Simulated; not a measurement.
An ordered 4-atom cell of LiLaO₂ on the rocksalt lattice (P4/mmm), relaxed with r2SCAN. Space group P4/mmm (No. 123), tetragonal; a = 3.557 Å, c = 4.592 Å in the conventional setting, 14.53 Å³ an atom. Around Li lie 6 O at 2.30–2.52 Å; around O lie 2 Li at 2.30 Å and 4 La at 2.52 Å; around La lie 6 O at 2.30–2.52 Å; around O lie 2 La at 2.30 Å and 4 Li at 2.52 Å.

4 runs of the program on this cell differ in the functional (and in the settings that go with it). Levels are in eV from each run's valence top; v1 is the last filled band, c1 the first empty one.

Run A, mean stress 0.0 GPa (compression positive):
```
point     v2     v1    c1    c2
    Γ  -1.16  -0.08  1.76  4.05
    X  -0.97  -0.04  4.84  5.02
    M  -1.21   0.00  3.63  3.63
    Z  -1.57  -1.57  1.93  4.73
    R  -1.34  -1.20  4.45  4.82
    A  -1.20  -1.20  5.08  5.08
```

Run B, mean stress -1.0 GPa (compression positive):
```
point     v2     v1    c1    c2
    Γ  -1.07  -0.09  2.65  4.83
    X  -0.87  -0.05  6.11  6.34
    M  -1.27   0.00  4.51  4.51
    Z  -1.53  -1.53  2.82  6.53
    R  -1.27  -1.15  5.99  7.02
    A  -1.26  -1.26  6.54  6.54
```

Run C, mean stress +4.5 GPa (compression positive):
```
point     v2     v1     c1     c2
    Γ  -0.89  -0.11  10.45  12.77
    X  -0.64  -0.05  14.30  14.50
    M  -1.37   0.00  12.40  12.40
    Z  -1.43  -1.43  10.68  14.81
    R  -1.14  -1.10  14.58  15.55
    A  -1.37  -1.37  14.81  14.81
```

Run D, mean stress -5.4 GPa (compression positive):
```
point     v2     v1    c1    c2
    Γ  -1.15  -0.08  1.25  3.28
    X  -0.95  -0.04  4.14  4.36
    M  -1.19   0.00  3.08  3.08
    Z  -1.56  -1.56  1.42  4.08
    R  -1.31  -1.15  3.75  4.13
    A  -1.17  -1.17  4.38  4.38
```

Question: Match the runs to LDA, r2SCAN, HSE06, Hartree-Fock.

Answer: A is r2SCAN, B is HSE06, C is Hartree-Fock, D is LDA. In order of the gap: LDA 1.25, r2SCAN 1.76, HSE06 2.65, Hartree-Fock 10.45 eV. The stress vanishes for r2SCAN, which relaxed the cell.

No spin polarisation. The prototype was imposed, so other structures may be more stable.

Spin-orbit coupling is left out.

The program warns that its thresholds are loose for a hybrid's stress.

The meshes of the hybrids are coarse, so their gaps aren't converged to the digits shown.

Timing: 7 timed runs behind this (inputs of 4 atoms) took 2.1 to 91 s of wall time each (median 17 s), on 2 threads (processor not recorded). Among them: LDA single point, 2.1 s; r2SCAN single point, 5.6 s; r2SCAN relaxation, 17 s; HSE06 single point, 77 s. Launch command: `dft run input.yaml --threads 2 --pin off --max-ram 2211MiB --backend cpu --events-out ev --progress --plain --runs-dir out`. Each time covers all that its run computed. The program was a development build.
